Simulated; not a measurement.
**Ti8O16 slab, Ti8CO17 slab: relaxing the atoms and phonons**

The task, for Ti8O16 slab, Ti8CO17 slab: 3 runs in a chain (relaxing the atoms and phonons).

Method: DFT PBE, scalar-relativistic, plane waves, PAW.

## Step 1: The system as given

It takes space group Pmma (No. 51, orthorhombic). Conventional cell: a = 6.497 Å, b = 2.959 Å, c = 28.279 Å, α = 90.00°, β = 90.00°, γ = 90.00°. O (site symmetry mm2) is surrounded by 2 Ti at 1.95 Å. Ti (site symmetry mm2) has 5 O at 1.95 to 1.98 Å as nearest neighbours. Around Ti (site symmetry mm2) lie 6 O at 1.95 to 1.98 Å. O (site symmetry m) has 3 Ti at 1.95 to 1.98 Å as nearest neighbours. Around O (site symmetry mm2) lie 3 Ti at 1.95 to 1.98 Å. Only part of the 10 independent sites is listed.

Coordinates:

```cif
data_structure
_symmetry_space_group_name_H-M 'Pmma'
_symmetry_Int_Tables_number 51
_cell_length_a 6.4969
_cell_length_b 2.9590
_cell_length_c 28.2791
_cell_angle_alpha 90.000
_cell_angle_beta 90.000
_cell_angle_gamma 90.000
_cell_volume 543.65
loop_
_atom_site_label
_atom_site_type_symbol
_atom_site_symmetry_multiplicity
_atom_site_Wyckoff_symbol
_atom_site_fract_x
_atom_site_fract_y
_atom_site_fract_z
_atom_site_occupancy
O1 O 2 e 0.75000 0.00000 0.28289 1
Ti1 Ti 2 e 0.25000 0.00000 0.32769 1
Ti2 Ti 2 f 0.75000 0.50000 0.32769 1
O2 O 4 j 0.44500 0.50000 0.32769 1
O3 O 2 e 0.75000 0.00000 0.37249 1
O4 O 2 e 0.25000 0.00000 0.39776 1
Ti3 Ti 2 f 0.25000 0.50000 0.44256 1
O5 O 4 j 0.94500 0.50000 0.44256 1
Ti4 Ti 2 e 0.75000 0.00000 0.44256 1
O6 O 2 e 0.25000 0.00000 0.48736 1
```

## Step 2: Relaxing the atoms: Ti8O16 slab, no spin

File input.yaml:

```yaml
crystal:
  lattice:
    - [2.959, 0.0, 0.0]
    - [0.0, 6.4968971055, 0.0]
    - [0.0, 0.0, 28.2791355295]
  atoms:
    - { symbol: O, position: [0.0, 0.5, 0.282894079] }
    - { symbol: Ti, position: [0.0, 0.0, 0.3276937135] }
    - { symbol: Ti, position: [0.5, 0.5, 0.3276937135] }
    - { symbol: O, position: [0.5, 0.195, 0.3276937135] }
    - { symbol: O, position: [0.5, 0.805, 0.3276937135] }
    - { symbol: O, position: [0.0, 0.5, 0.372493348] }
    - { symbol: O, position: [0.0, 1.0, 0.3977649367] }
    - { symbol: Ti, position: [0.5, 1.0, 0.4425645712] }
    - { symbol: O, position: [0.5, 0.695, 0.4425645712] }
    - { symbol: O, position: [0.5, 0.305, 0.4425645712] }
    - { symbol: Ti, position: [0.0, 0.5, 0.4425645712] }
    - { symbol: O, position: [0.0, 1.0, 0.4873642057] }
    - { symbol: O, position: [0.0, 0.5, 0.5126357943] }
    - { symbol: Ti, position: [0.0, 0.0, 0.5574354288] }
    - { symbol: Ti, position: [0.5, 0.5, 0.5574354288] }
    - { symbol: O, position: [0.5, 0.195, 0.5574354288] }
    - { symbol: O, position: [0.5, 0.805, 0.5574354288] }
    - { symbol: O, position: [0.0, 0.5, 0.6022350633] }
    - { symbol: O, position: [0.0, 1.0, 0.627506652] }
    - { symbol: Ti, position: [0.5, 1.0, 0.6723062865] }
    - { symbol: O, position: [0.5, 0.695, 0.6723062865] }
    - { symbol: O, position: [0.5, 0.305, 0.6723062865] }
    - { symbol: Ti, position: [0.0, 0.5, 0.6723062865] }
    - { symbol: O, position: [0.0, 1.0, 0.717105921] }
scf:
  occupations: { method: gaussian, width: 0.02 }
output:
  forces: true
  write_density: true
  write_potential: true
  elf: true
  volumetric_format: npy
hamiltonian:
  xc: pbe
kpoints:
  mp_grid: { grid: [6, 3, 1] }
efield:
  axis: 3
  dipole_correction: true
relax:
  f_tol: 0.01
  max_steps: 80
  constraints: [{ sites: [0, 1, 2, 3, 4, 5, 6, 7, 8, 9, 10] }]
```

Run with:

```console
$ dft run input.yaml --threads 8 --pin off --max-ram 15360MiB --backend cpu --events-out ev --progress --plain --runs-dir out
```

Output (excerpt; [...] marks lines left out):

```text
Warning: RAYON_NUM_THREADS=8 ignored (pool sized by the plan → 8); use --threads N
[...]
Pseudopotentials: kind: paw
Pseudopotential: O, paw, valence charge 6, recommended cutoff 420 eV (normal), O.paw
Pseudopotential: Ti, paw, valence charge 12, recommended cutoff 420 eV (normal), Ti.paw
Functional definition: PBE
[...]
Crystal: 24 atoms, lattice volume = 543.647 Å³
Basis set: ecut = 420 eV, 10531 PW (Γ), exchange–correlation on 40×90×384 points (8 copies of the dense FFT grid, shifted against one another)
Bands: 120, of which v1, the nominal top of the filled ones, is band 96 counted from 1 (95 counted from 0)
Symmetry: 4 space group operations
k-points: 8 of 18
[...]
SCF iter   1: F=—  HF=-29105.950189 eV  |F-HF|=—  |Δ(HF+E_count)|=         —  Δρ=4.26e-3  dr2=4.03e-1  ethr=1.77e-3  p=0.000 e·Å  D=6.89e-14 V/Å  ΔV_dip=-0.00 eV  dr2_dipole=1.20e-7  V_vac-E_F(+/−)=6.25/6.25 eV  ⟨swp⟩=7.2  Hψ=4028  notcnv=0  defer=40
[...]
relax step   1: F+E_penalty+E_count = -29105.89968244 eV  Δ(F+E_penalty+E_count) = +0.000e0 eV  max|allowed force component| = 3.614e0 eV/Å  Δτ_max = 0.0000 Å  (9 SCF iters, dr2 threshold 2.50e-6 eV, accepted)
[...]
relax step   7: F+E_penalty+E_count = -29107.00117196 eV  Δ(F+E_penalty+E_count) = -1.243e-4 eV  max|allowed force component| = 1.053e-2 eV/Å  Δτ_max = 0.0051 Å  (8 SCF iters, dr2 threshold 1.01e-7 eV, accepted)
[...]
relax step   8: F+E_penalty+E_count = -29107.00117802 eV  Δ(F+E_penalty+E_count) = -6.060e-6 eV  max|allowed force component| = 6.140e-3 eV/Å  Δτ_max = 0.0012 Å  (5 SCF iters, accepted)
NSCF: frozen V_eff on 8 k-points
[...]
WARN: The output density's exchange-correlation potential varies sharply where the density is thin. Do not read a vacuum level from v_tot or v_xc, or from such a field of the output density. On a cell that repeats whose density bears no net charge and no dipole along the vacuum's axis use [...]
  atom   7  O      0.00000000     0.00000000    -2.04301974
  atom   8  Ti     0.00000000     0.00000000     1.69993513
[...]
--- Band table (eV; the first three rows and the last of 8) ---
[...]
--- Relaxed structure (8 steps of the walk, 8 accepted, 0 SCFs on fresh bases) ---
  F+E_penalty+E_count = -29107.00117802 eV   max|allowed force component| = 6.140e-3 eV/Å
  atoms:
    - { symbol: O, position: [0.0, 0.5, 0.28289407899999996] }
    - { symbol: Ti, position: [0.0, 0.0, 0.3276937135] }
    - { symbol: Ti, position: [0.5, 0.5, 0.3276937135] }
    - { symbol: O, position: [0.5, 0.195, 0.3276937135] }
    - { symbol: O, position: [0.5, 0.8049999999999999, 0.3276937135] }
    - { symbol: O, position: [0.0, 0.5, 0.372493348] }
    - { symbol: O, position: [0.0, 1.0, 0.39776493669999996] }
    - { symbol: Ti, position: [0.5, 1.0, 0.4425645711999999] }
    - { symbol: O, position: [0.5, 0.695, 0.4425645711999999] }
    - { symbol: O, position: [0.5, 0.305, 0.4425645711999999] }
    - { symbol: Ti, position: [0.0, 0.5, 0.4425645711999999] }
    - { symbol: O, position: [0.0, 1.0, 0.48692877517276684] }
    - { symbol: O, position: [0.0, 0.5, 0.5154735308927622] }
    - { symbol: Ti, position: [0.0, 0.0, 0.5654360206522365] }
    - { symbol: Ti, position: [0.5, 0.5, 0.5568139490206597] }
    - { symbol: O, position: [0.5, 0.19873656459377437, 0.5603192656369119] }
    - { symbol: O, position: [0.5, 0.8012634354062255, 0.5603192656369119] }
    - { symbol: O, position: [0.0, 0.5, 0.6064606509787991] }
    - { symbol: O, position: [0.0, 1.0, 0.6309250052620844] }
    - { symbol: Ti, position: [0.5, 1.0, 0.684496870917418] }
    - { symbol: O, position: [0.5, 0.6878239118375276, 0.6826000049940434] }
    - { symbol: O, position: [0.5, 0.3121760881624724, 0.6826000049940434] }
    - { symbol: Ti, position: [0.0, 0.5, 0.6703236309769587] }
    - { symbol: O, position: [0.0, 1.0, 0.7223443775823091] }
```

Wall time 2 min (8 threads of Arm Neoverse N1, shared host); peak memory 2.7 GiB.

Relaxation path:

```csv
step,energy from step 1 (eV/cell),largest force component (eV/Å)
1,0.0000,3.6138
2,-0.6256,2.5015
3,-1.0210,1.2994
4,-1.0768,0.5920
5,-1.0991,0.1488
6,-1.1014,0.0400
7,-1.1015,0.0105
8,-1.1015,0.0061
```

Step 1 is the start.

A dipole layer in the vacuum cancels the field that periodic copies would set up if the slab's two faces differ.

Atoms 1, 2, 3, 4, 5, 6, 7, 8, 9, 10, 11 (counted from 1; the input counts from 0) are held at their places.

Density in a lattice plane of the grid's cell (edges 6.50 and 28.28 Å, at 0.000 of the third edge), which holds O and Ti.

Ten even steps from '0' (0.00 e/Å³) to '9' (9.29 e/Å³):
```
000000
000000
000000
000000
000000
200100
200400
100700
700000
500400
000900
800100
300100
100300
000000
000000
000000
000000
000000
000000
```
Columns run along the first of these edges and rows up along the second, over one cell in 6 and 20 even steps from the bottom left corner. Atoms in the plane (fractional): O at (0.50, 0.28), Ti at (0.00, 0.33), O at (0.50, 0.37), O at (0.00, 0.40), Ti at (0.50, 0.44), O at (0.00, 0.49), O at (0.50, 0.52), Ti at (0.00, 0.57), O at (0.50, 0.61), O at (0.00, 0.63), Ti at (0.50, 0.67), O at (0.00, 0.72).

ELF in the same plane.

Ten even steps from ' ' (0.00) to '@' (0.81):
```
            
            
            
            
@@==      ==
@@::  **  ::
@@--  **  --
==..==++==..
##    ++    
%%====@@====
==    ::    
--++..##..++
**  ..@@..  
##  --@@--  
    --@@--  
            
            
            
            
            
```
Columns run along the first of these edges and rows up along the second, over one cell in 6 and 20 even steps from the bottom left corner. Atoms in the plane (fractional): O at (0.50, 0.28), Ti at (0.00, 0.33), O at (0.50, 0.37), O at (0.00, 0.40), Ti at (0.50, 0.44), O at (0.00, 0.49), O at (0.50, 0.52), Ti at (0.00, 0.57), O at (0.50, 0.61), O at (0.00, 0.63), Ti at (0.50, 0.67), O at (0.00, 0.72).

Both are smooth fields of the valence electrons: close to the nuclei they are not physical.

The highest ELF values outside the cores: 0.86 beside O, off the lines to its neighbours, 0.6 Å from O; 0.84 in the shell around O, 0.7 Å from O.

## Step 3: Relaxing the atoms: Ti8CO17 slab

It takes the final geometry of step 2: C, O added.

File input.yaml:

```yaml
crystal:
  lattice:
    - [2.959, 0.0, 0.0]
    - [0.0, 6.4968971055, 0.0]
    - [0.0, 0.0, 28.2791355295]
  atoms:
    - { symbol: O, position: [0.0, 0.5, 0.282894079] }
    - { symbol: Ti, position: [0.0, 0.0, 0.3276937135] }
    - { symbol: Ti, position: [0.5, 0.5, 0.3276937135] }
    - { symbol: O, position: [0.5, 0.195, 0.3276937135] }
    - { symbol: O, position: [0.5, 0.805, 0.3276937135] }
    - { symbol: O, position: [0.0, 0.5, 0.372493348] }
    - { symbol: O, position: [0.0, 1.0, 0.3977649367] }
    - { symbol: Ti, position: [0.5, 1.0, 0.4425645712] }
    - { symbol: O, position: [0.5, 0.695, 0.4425645712] }
    - { symbol: O, position: [0.5, 0.305, 0.4425645712] }
    - { symbol: Ti, position: [0.0, 0.5, 0.4425645712] }
    - { symbol: O, position: [0.0, 1.0, 0.4869287752] }
    - { symbol: O, position: [0.0, 0.5, 0.5154735309] }
    - { symbol: Ti, position: [0.0, 0.0, 0.5654360207] }
    - { symbol: Ti, position: [0.5, 0.5, 0.556813949] }
    - { symbol: O, position: [0.5, 0.1987365646, 0.5603192656] }
    - { symbol: O, position: [0.5, 0.8012634354, 0.5603192656] }
    - { symbol: O, position: [0.0, 0.5, 0.606460651] }
    - { symbol: O, position: [0.0, 1.0, 0.6309250053] }
    - { symbol: Ti, position: [0.5, 1.0, 0.6844968709] }
    - { symbol: O, position: [0.5, 0.6878239118, 0.682600005] }
    - { symbol: O, position: [0.5, 0.3121760882, 0.682600005] }
    - { symbol: Ti, position: [0.0, 0.5, 0.670323631] }
    - { symbol: O, position: [0.0, 1.0, 0.7223443776] }
    - { symbol: C, position: [0.0067590402, 0.5046175889, 0.7501021582] }
    - { symbol: O, position: [0.0067590402, 0.5076959815, 0.7904145645] }
scf:
  occupations: { method: gaussian, width: 0.02 }
output:
  forces: true
hamiltonian:
  xc: pbe
kpoints:
  mp_grid: { grid: [6, 3, 1] }
efield:
  axis: 3
  dipole_correction: true
relax:
  f_tol: 0.008
  max_steps: 80
  constraints: [{ sites: [0, 1, 2, 3, 4, 5, 6, 7, 8, 9, 10] }]
```

Run with:

```console
$ dft run input.yaml --threads 8 --pin off --max-ram 15360MiB --backend cpu --events-out ev --progress --plain --runs-dir out
```

Output (excerpt; [...] marks lines left out):

```text
Warning: RAYON_NUM_THREADS=8 ignored (pool sized by the plan → 8); use --threads N
[...]
[... 3 set-up lines as earlier in the session ...]
Pseudopotential: C, paw, valence charge 4, recommended cutoff 420 eV (normal), C.paw
[... 1 set-up line as earlier in the session ...]
[...]
Crystal: 26 atoms, lattice volume = 543.647 Å³
Basis set: ecut = 420 eV, 10531 PW (Γ), exchange–correlation on 40×90×384 points (8 copies of the dense FFT grid, shifted against one another)
Bands: 127, of which v1, the nominal top of the filled ones, is band 101 counted from 1 (100 counted from 0)
Symmetry: 1 space group operations
Space group: P1 (ITA 1), of the structure as read, at distance tolerance 8.2e-5 Å
k-points: 10 of 18 (time reversal used)
[...]
    - { symbol: Ti, position: [0.49999440820205715, 0.5000436742033227, 0.5570663779256919] }
    - { symbol: O, position: [0.5000100751797519, 0.19819829766297353, 0.559869921423593] }
    - { symbol: O, position: [0.5000101125658617, 0.8018683601866611, 0.5598864144210517] }
    - { symbol: O, position: [1.2315454887118199e-5, 0.5000011176471787, 0.6062599953174702] }
    - { symbol: O, position: [2.0738743261470807e-5, 1.0001222993299244, 0.630366314827866] }
    - { symbol: Ti, position: [0.5000207579751967, 1.0000901096856498, 0.6827994520589658] }
    - { symbol: O, position: [0.500028805683538, 0.6902555174821831, 0.6806502923574997] }
    - { symbol: O, position: [0.5000286904066763, 0.3099272621845553, 0.6806885810384528] }
    - { symbol: Ti, position: [2.965585615658738e-6, 0.5000718061586126, 0.6709629647223674] }
    - { symbol: O, position: [2.2479759187870867e-5, 1.00002265652624, 0.7216163856159545] }
    - { symbol: C, position: [0.00018785614242235706, 0.5005376301416238, 0.7594098567426254] }
    - { symbol: O, position: [0.00037779391086346177, 0.5009059046641137, 0.7994344306021394] }
```

It took 2.3 min on 8 threads of Arm Neoverse N1, shared host; peak memory 2.8 GiB.

Step by step:

| step | E - E(step 1) (eV/cell) | largest force component (eV/Å) |
| --- | --- | --- |
| 1 | 0.0000 | 1.6888 |
| 2 | -0.1143 | 0.4726 |
| 3 | -0.1407 | 0.1099 |
| 4 | -0.1428 | 0.0466 |
| 5 | -0.1429 | 0.0218 |
| 6 | -0.1431 | 0.0271 |
| 7 | -0.1431 | 0.0191 |
| 8 | -0.1431 | 0.0093 |
| 9 | -0.1431 | 0.0006 |

Step 1 is the start.

## Step 4: Phonons

It takes the final geometry of step 3.

File input.yaml:

```yaml
crystal:
  lattice:
    - [2.959, 0.0, 0.0]
    - [0.0, 6.4968971055, 0.0]
    - [0.0, 0.0, 28.2791355295]
  atoms:
    - { symbol: O, position: [0.0, 0.5, 0.282894079] }
    - { symbol: Ti, position: [0.0, 0.0, 0.3276937135] }
    - { symbol: Ti, position: [0.5, 0.5, 0.3276937135] }
    - { symbol: O, position: [0.5, 0.195, 0.3276937135] }
    - { symbol: O, position: [0.5, 0.805, 0.3276937135] }
    - { symbol: O, position: [0.0, 0.5, 0.372493348] }
    - { symbol: O, position: [0.0, 1.0, 0.3977649367] }
    - { symbol: Ti, position: [0.5, 1.0, 0.4425645712] }
    - { symbol: O, position: [0.5, 0.695, 0.4425645712] }
    - { symbol: O, position: [0.5, 0.305, 0.4425645712] }
    - { symbol: Ti, position: [0.0, 0.5, 0.4425645712] }
    - { symbol: O, position: [2.8737e-06, 1.0000013633, 0.4869861952] }
    - { symbol: O, position: [4.5547e-06, 0.5000440523, 0.5153074136] }
    - { symbol: Ti, position: [1.01212e-05, 4.94958e-05, 0.564327006] }
    - { symbol: Ti, position: [0.4999944082, 0.5000436742, 0.5570663779] }
    - { symbol: O, position: [0.5000100752, 0.1981982977, 0.5598699214] }
    - { symbol: O, position: [0.5000101126, 0.8018683602, 0.5598864144] }
    - { symbol: O, position: [1.23155e-05, 0.5000011176, 0.6062599953] }
    - { symbol: O, position: [2.07387e-05, 1.0001222993, 0.6303663148] }
    - { symbol: Ti, position: [0.500020758, 1.0000901097, 0.6827994521] }
    - { symbol: O, position: [0.5000288057, 0.6902555175, 0.6806502924] }
    - { symbol: O, position: [0.5000286904, 0.3099272622, 0.680688581] }
    - { symbol: Ti, position: [2.9656e-06, 0.5000718062, 0.6709629647] }
    - { symbol: O, position: [2.24798e-05, 1.0000226565, 0.7216163856] }
    - { symbol: C, position: [0.0001878561, 0.5005376301, 0.7594098567] }
    - { symbol: O, position: [0.0003777939, 0.5009059047, 0.7994344306] }
scf:
  occupations: { method: gaussian, width: 0.02 }
output: {}
hamiltonian:
  xc: pbe
kpoints:
  mp_grid: { grid: [6, 3, 1] }
efield:
  axis: 3
  dipole_correction: true
phonons:
  method: fd
  supercell: [1, 1, 1]
  amplitude: 0.015
  rigid_motions: translations
  displaced_sites: [24, 25]
```

Run with:

```console
$ dft run input.yaml --threads 8 --pin off --max-ram 15360MiB --backend cpu --events-out ev --progress --plain --runs-dir out
```

Output (excerpt; [...] marks lines left out):

```text
Warning: RAYON_NUM_THREADS=8 ignored (pool sized by the plan → 8); use --threads N
[...]
[... 5 set-up lines as earlier in the session ...]
[...]
Crystal: 26 atoms, lattice volume = 543.647 Å³
Basis set: ecut = 420 eV, 10531 PW (Γ), exchange–correlation on 40×90×384 points (8 copies of the dense FFT grid, shifted against one another)
Bands: 127, of which v1, the nominal top of the filled ones, is band 101 counted from 1 (100 counted from 0)
[... 1 set-up line as earlier in the session ...]
k-points: 10 of 18 (time reversal used)
[...]
  symmetry images taken by strict's conditions (phonons.symmetry_images: auto; settled by no image being taken that strict refuses)
  force constants formed among 2 of 26 sites (C 24, O 25); the other 24 at rest. The modes move the named sites alone.
  the frequencies, the zero-point energy and the sums are of the block with the acoustic sum rule laid on its rows. Row sums over every site: 5.4e-4 eV/Å² at the most
  transpose residual: 5.0e-4 eV/Å²
  largest component of a force at the reference: 4.2e-4 eV/Å on a named site, 3.7e0 eV/Å on a site at rest
  frequencies among the named sites at Γ of the cell (cm⁻¹): 32.68 39.96 123.56 254.89 289.96 2158.51
  unstable modes among the named sites: 0
  frequencies as built, with no sum rule (cm⁻¹): 32.67 39.85 123.57 254.89 289.95 2158.51
  zero-point energy: 0.179750 eV/cell   skipped modes (ω ≤ 0): 0
  not written: the harmonic force-constant file, the file of eigenvectors (these modes' are written with the force constants), the density of states and the dispersion, which are of every site
```

It took 4.6 min on 8 threads of Arm Neoverse N1, shared host; peak memory 2.8 GiB.

## Step 5: Results

| step | system | energy (eV) | gap on the mesh (eV) | time |
| --- | --- | --- | --- | --- |
| 2 | Ti8O16 slab | -29107.001 | 1.44 | 2 min |
| 3 | Ti8CO17 slab | -29923.770 | 1.45 | 2.3 min |

Totals of different systems or levels have different zeros; only balanced differences at one level mean anything.

| quantity | value |
| --- | --- |
| local modes (step 4) | 33, 40, 124, 255, 290, 2159 cm⁻¹ |

In words: The modes of step 4 move 2 of the 26 atoms alone, the rest held, so they are local, harmonic estimates and the soft ones are least sound.

The gaps are Kohn-Sham values of a semilocal functional, not quasiparticle or optical gaps. Such gaps usually fall short of the measured ones.
